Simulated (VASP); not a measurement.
# Fe in VASP: further runs

The runs below take Fe through work function, with PBE, LDA, PBEsol, r2SCAN.

All numbers are computed with VASP 6.6.1; they aren't measurements. Logs are shortened: lines on timing, memory, paths and dates and some standing lists are left out, and cuts for length are marked.

## (1) Starting point

The cell holds a slab with vacuum, 7 atoms: a = 2.867 Å, b = 2.867 Å, c = 22.601 Å, α = 90.00°, β = 90.00°, γ = 90.00°.

The slab is cut from a database's or a generator's crystal, which needn't be the stable form of the element.

## (2) Work function, PBE, collinear spin, ferromagnetic start

The input, INCAR:

```
  PREC = Accurate
  ENCUT = 520
  EDIFF = 1E-6
  ISMEAR = 0
  SIGMA = 0.1
  LREAL = False
  LASPH = True
  NELM = 100
  ALGO = Normal
  ISIF = 2
  LWAVE = False
  LCHARG = True
  ISPIN = 2
  MAGMOM = 3 3 3 3 3 3 3
  LORBIT = 11
  LMAXMIX = 4
  GGA = PE
  LELF = True
  LVHAR = True
  LVACPOTAV = True
```

The input, KPOINTS:

```
regular mesh
0
Gamma
  12 12 1
```

The input, POSCAR:

```
Fe
1.0
    2.8670000000      0.0000000000      0.0000000000
    0.0000000000      2.8670000000      0.0000000000
    0.0000000000      0.0000000000     22.6010000000
Fe
7
Direct
    0.0000000000      0.0000000000      0.3097208088
    0.5000000000      0.5000000000      0.3731472059
    0.0000000000      0.0000000000      0.4365736029
    0.5000000000      0.5000000000      0.5000000000
    0.0000000000      0.0000000000      0.5634263971
    0.5000000000      0.5000000000      0.6268527941
    0.0000000000      0.0000000000      0.6902791912
```

Potentials or basis: VASP PAW PBE potentials, release 64 (Fe).

Started as:

```console
$ cat potpaw_PBE.64/Fe/POTCAR > POTCAR
$ mpirun -np 1 vasp_std > vasp.out
```

OUTCAR:

```text
PREC = Accurate
   ENCUT = 520
   EDIFF = 1E-6
   ISMEAR = 0
   LREAL = False
   LASPH = True
   NELM = 100
   ISIF = 2
   ISPIN = 2
   LORBIT = 11
   GGA = PE

 ion  position               nearest neighbor table
   1  0.000  0.000  0.310-   2 2.48   2 2.48   2 2.48   2 2.48   3 2.87
   2  0.500  0.500  0.373-   3 2.48   3 2.48   3 2.48   3 2.48   1 2.48   1 2.48   1 2.48   1 2.48
                             4 2.87
   3  0.000  0.000  0.437-   2 2.48   2 2.48   2 2.48   2 2.48   4 2.48   4 2.48   4 2.48   4 2.48
                             1 2.87   5 2.87
   4  0.500  0.500  0.500-   3 2.48   5 2.48   3 2.48   5 2.48   3 2.48   5 2.48   3 2.48   5 2.48
                             2 2.87   6 2.87
   5  0.000  0.000  0.563-   6 2.48   6 2.48   6 2.48   6 2.48   4 2.48   4 2.48   4 2.48   4 2.48
                             7 2.87   3 2.87
   6  0.500  0.500  0.627-   5 2.48   5 2.48   5 2.48   5 2.48   7 2.48   7 2.48   7 2.48   7 2.48
                             4 2.87
   7  0.000  0.000  0.690-   6 2.48   6 2.48   6 2.48   6 2.48   5 2.87

  LATTYP: Found a simple tetragonal cell.
 ALAT       =     2.8670000000
 C/A-ratio  =     7.8831531217

  Lattice vectors:

 A1 = (   2.8670000000,   0.0000000000,   0.0000000000)
 A2 = (   0.0000000000,   2.8670000000,   0.0000000000)
 A3 = (   0.0000000000,   0.0000000000,  22.6010000000)

Analysis of symmetry for initial positions (statically):
=====================================================================
 Subroutine PRICEL returns:
 Original cell was already a primitive cell.

 Routine SETGRP: Setting up the symmetry group for a
 simple tetragonal supercell.

 Subroutine GETGRP returns: Found 16 space group operations
 (whereof 16 operations were pure point group operations)
 out of a pool of 16 trial point group operations.

The static configuration has the point symmetry D_4h.

Analysis of symmetry for dynamics (positions and initial velocities):
=====================================================================
 Subroutine PRICEL returns:
 Original cell was already a primitive cell.

 Routine SETGRP: Setting up the symmetry group for a
 simple tetragonal supercell.

 Subroutine GETGRP returns: Found 16 space group operations
 (whereof 16 operations were pure point group operations)
 out of a pool of 16 trial point group operations.

The dynamic configuration has the point symmetry D_4h.

Analysis of structural, dynamic, and magnetic symmetry:
=====================================================================
 Subroutine PRICEL returns:
 Original cell was already a primitive cell.

 Routine SETGRP: Setting up the symmetry group for a
 simple tetragonal supercell.

 Subroutine GETGRP returns: Found 16 space group operations
 (whereof 16 operations were pure point group operations)
 out of a pool of 16 trial point group operations.

The overall configuration has the point symmetry D_4h.

 Subroutine INISYM returns: Found 16 space group operations
 (whereof 16 operations are pure point group operations),
 and found     1 'primitive' translations

----------------------------------------------------------------------------------------

                                     Primitive cell

  volume of cell :     185.7732

  direct lattice vectors                    reciprocal lattice vectors
     2.867000000  0.000000000  0.000000000     0.348796652  0.000000000  0.000000000
     0.000000000  2.867000000  0.000000000     0.000000000  0.348796652  0.000000000
     0.000000000  0.000000000 22.601000000     0.000000000  0.000000000  0.044245830

  length of vectors
     2.867000000  2.867000000 22.601000000     0.348796652  0.348796652  0.044245830

  position of ions in fractional coordinates (direct lattice)
     0.000000000  0.000000000  0.309720809
     0.500000000  0.500000000  0.373147206
     0.000000000  0.000000000  0.436573603
     0.500000000  0.500000000  0.500000000
     0.000000000  0.000000000  0.563426397
     0.500000000  0.500000000  0.626852794
     0.000000000  0.000000000  0.690279191

  ion indices of the primitive-cell ions
   primitive index   ion index
                 1           1
                 2           2
                 3           3
                 4           4
                 5           5
                 6           6
                 7           7

----------------------------------------------------------------------------------------

 KPOINTS: regular mesh

Automatic generation of k-mesh.
 Grid dimensions read from file:
 generate k-points for:   12   12    1

 Generating k-lattice:

  Cartesian coordinates                     Fractional coordinates (reciprocal lattice)
     0.029066388  0.000000000  0.000000000     0.083333333  0.000000000  0.000000000
     0.000000000  0.029066388  0.000000000     0.000000000  0.083333333  0.000000000
     0.000000000  0.000000000  0.044245830     0.000000000  0.000000000  1.000000000

  Length of vectors
     0.029066388  0.029066388  0.044245830

  Shift w.r.t. Gamma in fractional coordinates (k-lattice)
     0.000000000  0.000000000  0.000000000

 Subroutine IBZKPT returns following result:
 ===========================================

 Found     28 irreducible k-points:

 Following reciprocal coordinates:
            Coordinates               Weight
  0.000000  0.000000  0.000000      1.000000
  0.083333  0.000000  0.000000      4.000000
  0.166667  0.000000  0.000000      4.000000
  0.250000  0.000000  0.000000      4.000000
  0.333333  0.000000  0.000000      4.000000
  0.416667  0.000000  0.000000      4.000000
[... 16 lines left out ...]
  0.333333  0.333333  0.000000      4.000000
  0.416667  0.333333  0.000000      8.000000
 [... further k-points ...]
   k-points           NKPTS =     28   k-points in BZ     NKDIM =     28   number of bands    NBANDS=     44
   number of dos      NEDOS =    301   number of ions     NIONS =      7
   total plane-waves  NPLWV =  96768
   dimension x,y,z NGX =    24 NGY =   24 NGZ =  168
   dimension x,y,z NGXF=    48 NGYF=   48 NGZF=  336
   ions per type =               7
   NGX,Y,Z   is equivalent  to a cutoff of  13.92, 13.92, 12.36 a.u.
   NGXF,Y,Z  is equivalent  to a cutoff of  27.83, 27.83, 24.72 a.u.
 SYSTEM =  unknown system
   PREC   = accura    normal or accurate (medium, high low for compatibility)
   ISTART =      0    job   : 0-new  1-cont  2-samecut
   ICHARG =      2    charge: 1-file 2-atom 10-const
   ISPIN  =      2    spin polarized calculation?
   LNONCOLLINEAR =      F non collinear calculations
   LSORBIT =      F    spin-orbit coupling
   LASPH  =      T    aspherical Exc in radial PAW
   ENCUT  =  520.0 eV  38.22 Ry    6.18 a.u.   5.33  5.33 42.02*2*pi/ulx,y,z
   NELM   =    100;   NELMIN=  2; NELMDL= -5     # of ELM steps
   EDIFF  = 0.1E-05   stopping-criterion for ELM
   LREAL  =      F    real-space projection
   EDIFFG = 0.1E-04   stopping-criterion for IOM
   NSW    =      0    number of steps for IOM
   IBRION =     -1    ionic relax: 0-MD 1-quasi-New 2-CG
   NFREE  =      0    steps in history (QN), initial steepest desc. (CG)
   ISIF   =      2    stress and relaxation
   ISYM   =      2    0-nonsym 1-usesym 2-fastsym
   POTIM  = 0.5000    time-step for ionic-motion
   TEBEG  =    0.0;   TEEND  =   0.0 temperature during run
   PSTRESS=    0.0 pullay stress
   NELECT =      56.0000    total number of electrons
   NUPDOWN=      -1.0000    fix difference up-down
   EMIN   =  10.00;   EMAX   =-10.00  energy-range for DOS
   EFERMI =   0.00;   METHOD = LEGACY
   ISMEAR =     0;   SIGMA  =   0.10  broadening in eV -4-tet -1-fermi 0-gaus
   EFERMI_NEDOS =   21; number of points for ismear=-14 and -15
   IALGO  =     38    algorithm
   IMIX   =      4    mixing-type and parameters
     AMIX     =   0.40;   BMIX     =  1.00
     AMIX_MAG =   1.60;   BMIX_MAG =  1.00
  volume/ion in A,a.u.               =      26.54       179.09
  Fermi-wavevector in a.u.,A,eV,Ry     =   1.097682  2.074318 16.393735  1.204905
  Thomas-Fermi vector in A             =   2.234046
   LORBIT       =     11    0 simple, 1 ext, 2 COOP (PROOUT), +10 PAW based schemes
   GGA     = PE    functional components
   LHFCALC =     F    Hartree Fock is set to
   AEXX    =    0.0000 exact exchange contribution
   IVDW    =     0    specifies the selected vdW correction
   LEPSILON=     F    determine dielectric tensor
   LRPA    =     F    only Hartree local field effects (RPA)
 spin polarized calculation
 Gauss-broadening in eV      SIGMA  =   0.10
  energy-cutoff  :      520.00
  volume of cell :      185.77
 maximum number of plane-waves:      5049
 NGX is ok and might be reduce to    24
   NGX = 11   NGY = 11   NGZ = 85

 number of electron      55.9999981 magnetization      18.0983640

 Free energy of the ion-electron system (eV)
  ---------------------------------------------------
  ext. energy  EPLUGINS =         0.00000000
  ---------------------------------------------------
  free energy    TOTEN  =       -55.11512560 eV

  energy without entropy =      -55.07796214  energy(sigma->0) =      -55.09654387

 E-fermi :   0.4842     XC(G=0):  -6.6901

 val. band max:        0.4838359289   @ k =   0.1667   0.0833   0.0000
 cond. band min:       0.4883840906   @ k =   0.0833   0.0000   0.0000
 fundamental gap:      0.0045481617
 Fermi energy:         0.4842128989

 spin component 1

 k-point     1 :       0.0000    0.0000    0.0000
  band No.  band energies     occupation
      1      -7.4778      1.00000
      2      -6.6595      1.00000
      3      -5.3600      1.00000
      4      -4.1559      1.00000
      5      -4.1028      1.00000
      6      -4.0750      1.00000
[... 32 lines left out ...]
     39       0.3445      0.97587
     40       0.6337      0.01724

 k-point     2 :       0.0833    0.0000    0.0000
  band No.  band energies     occupation
      1      -7.3404      1.00000
      2      -6.5315      1.00000
      3      -5.2542      1.00000
      4      -4.0897      1.00000
      5      -4.0499      1.00000
      6      -4.0137      1.00000
[... 939 lines left out ...]
  band No.  band energies     occupation
      1      -4.1447      1.00000
      2      -3.8029      1.00000
      3      -3.6358      1.00000
      4      -3.4301      1.00000
      5      -3.1998      1.00000
      6      -3.1374      1.00000
[... 32 lines left out ...]
     39       2.8412      0.00000
     40       3.8537      0.00000

 [... further k-points ...]

 spin component 2

 k-point     1 :       0.0000    0.0000    0.0000
  band No.  band energies     occupation
      1      -7.2943      1.00000
      2      -6.4203      1.00000
      3      -5.0241      1.00000
      4      -3.4803      1.00000
      5      -2.3572      1.00000
      6      -2.1702      1.00000
[... 32 lines left out ...]
     39       2.8090      0.00000
     40       2.8437      0.00000

 k-point     2 :       0.0833    0.0000    0.0000
  band No.  band energies     occupation
      1      -7.1558      1.00000
      2      -6.2893      1.00000
      3      -4.9083      1.00000
      4      -3.3883      1.00000
      5      -2.2841      1.00000
      6      -2.1026      1.00000
[... 939 lines left out ...]
  band No.  band energies     occupation
      1      -3.1487      1.00000
      2      -2.4934      1.00000
      3      -2.3081      1.00000
      4      -1.7950      1.00000
      5      -1.7260      1.00000
      6      -1.4509      1.00000
[... 32 lines left out ...]
     39       4.5396      0.00000
     40       5.2419      0.00000

 [... further k-points ...]

 [bands above 40 left out]

------------------------ aborting loop because EDIFF is reached ----------------------------------------

  FORCE on cell =-STRESS in cart. coord.  units (eV):
  Direction    XX          YY          ZZ          XY          YZ          ZX
  --------------------------------------------------------------------------------------
  -------------------------------------------------------------------------------------
  Total       -4.2159950     -4.2159950     -2.0629628      0.0000000      0.0000000      0.0000000
  in kB      -36.3603140    -36.3603140    -17.7917609      0.0000000      0.0000000      0.0000000
  external PRESSURE =     -30.1707963 kB  Pullay stress =       0.0000000 kB

 VOLUME and BASIS-vectors are now :
 -----------------------------------------------------------------------------
  energy-cutoff  :      520.00
  volume of cell :      185.77
      direct lattice vectors                 reciprocal lattice vectors
     2.867000000  0.000000000  0.000000000     0.348796652  0.000000000  0.000000000
     0.000000000  2.867000000  0.000000000     0.000000000  0.348796652  0.000000000
     0.000000000  0.000000000 22.601000000     0.000000000  0.000000000  0.044245830

 POSITION                                       TOTAL-FORCE (eV/Angst)
 -----------------------------------------------------------------------------------
      0.00000      0.00000      7.00000         0.000000     -0.000000      0.454477
      1.43350      1.43350      8.43350         0.000000     -0.000000     -0.381421
      0.00000      0.00000      9.86700         0.000000      0.000000      0.120837
      1.43350      1.43350     11.30050         0.000000     -0.000000      0.000000
      0.00000      0.00000     12.73400         0.000000     -0.000000     -0.120837
      1.43350      1.43350     14.16750         0.000000     -0.000000      0.381421
      0.00000      0.00000     15.60100         0.000000     -0.000000     -0.454477
 -----------------------------------------------------------------------------------
    total drift:                                0.000000     -0.000000     -0.000000

  FREE ENERGIE OF THE ION-ELECTRON SYSTEM (eV)
  ---------------------------------------------------
  free  energy   TOTEN  =       -55.1151256015 eV

  energy  without entropy=      -55.0779621442  energy(sigma->0) =      -55.09654387

 total charge

# of ion       s       p       d       tot
------------------------------------------
    1        0.444   0.315   6.122   6.882
    2        0.467   0.495   6.239   7.201
    3        0.472   0.506   6.216   7.195
    4        0.469   0.508   6.223   7.199
    5        0.472   0.506   6.216   7.195
    6        0.467   0.495   6.239   7.201
    7        0.444   0.315   6.122   6.882
--------------------------------------------------
tot          3.237   3.141  43.377  49.755

 magnetization (x)

# of ion       s       p       d       tot
------------------------------------------
    1        0.008  -0.005   2.974   2.978
    2       -0.019  -0.054   2.445   2.372
    3       -0.012  -0.058   2.497   2.427
    4       -0.017  -0.062   2.407   2.328
    5       -0.012  -0.058   2.497   2.427
    6       -0.019  -0.054   2.445   2.372
    7        0.008  -0.005   2.974   2.978
--------------------------------------------------
tot         -0.062  -0.296  18.239  17.881
```

It took 29 min on 1 thread of Intel Xeon Platinum 8259CL at 2.50GHz (Skylake/Cascade Lake), shared host; peak memory 0.54 GiB.

What came out:

```yaml
Free_energy: -55.1151 eV
Largest_force: 0.454 eV/Å
Band_gap_on_the_k_mesh: none (metal or under the smearing width)
Net_moment: 18.10 μB per cell
Site_moments: Fe +2.98, +2.37, +2.43, +2.33 μB
Valence_electrons_inside_the_program's_atomic_spheres: Fe 6.88, 7.20
```

Forces in eV/Å, atoms in the order of the input:
```
Fe   0.000  0.000  0.454
Fe   0.000  0.000 -0.381
Fe   0.000  0.000  0.121
Fe   0.000  0.000  0.000
Fe   0.000  0.000 -0.121
Fe   0.000  0.000  0.381
Fe   0.000  0.000 -0.454
```

[end of part 1 of 2]
